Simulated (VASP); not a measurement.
BaTa2Bi2O9, 14 atoms in the cell. The typed cell holds 14 atoms: a = 4.013 Å, b = 3.993 Å, c = 13.310 Å, α = 84.69°, β = 80.72°, γ = 90.34°. The cell was built by a generator and needn't be a form met in nature.

| Property | Result |
| --- | --- |
| Program | VASP 6.6.1 |
| Task | single point |
| Functional | PBE |
| Potentials or basis | VASP PAW PBE potentials, release 64 (O, Ba_sv, Ta_pv, Bi_d) |
| Cutoff | 520 eV |
| k mesh | 4 × 4 × 1 |
| Occupations | fermi-dirac, width 0.05 eV |
| Spin | no spin polarisation |
| Dipole correction | no |
| Further INCAR settings | ALGO = Fast; EDIFF = 1e-06; NBANDS = 71 |

Potentials or basis: VASP PAW PBE potentials, release 64 (O, Ba_sv, Ta_pv, Bi_d).

Command:

```sh
$ cat potpaw_PBE.64/O/POTCAR potpaw_PBE.64/Ba_sv/POTCAR potpaw_PBE.64/Ta_pv/POTCAR potpaw_PBE.64/Bi_d/POTCAR > POTCAR
$ mpirun -np 1 vasp_std > vasp.out
```

Hardware: 1 thread of Intel(R) Xeon(R) Platinum 8488C (Sapphire Rapids), on a shared host.

Task: Estimate the wall time of this run.

Result: Run time: 6.2 min on 1 thread of Intel(R) Xeon(R) Platinum 8488C (Sapphire Rapids) (shared host), peak memory 0.36 GiB. Counts: scf iterations 27, k points 10.
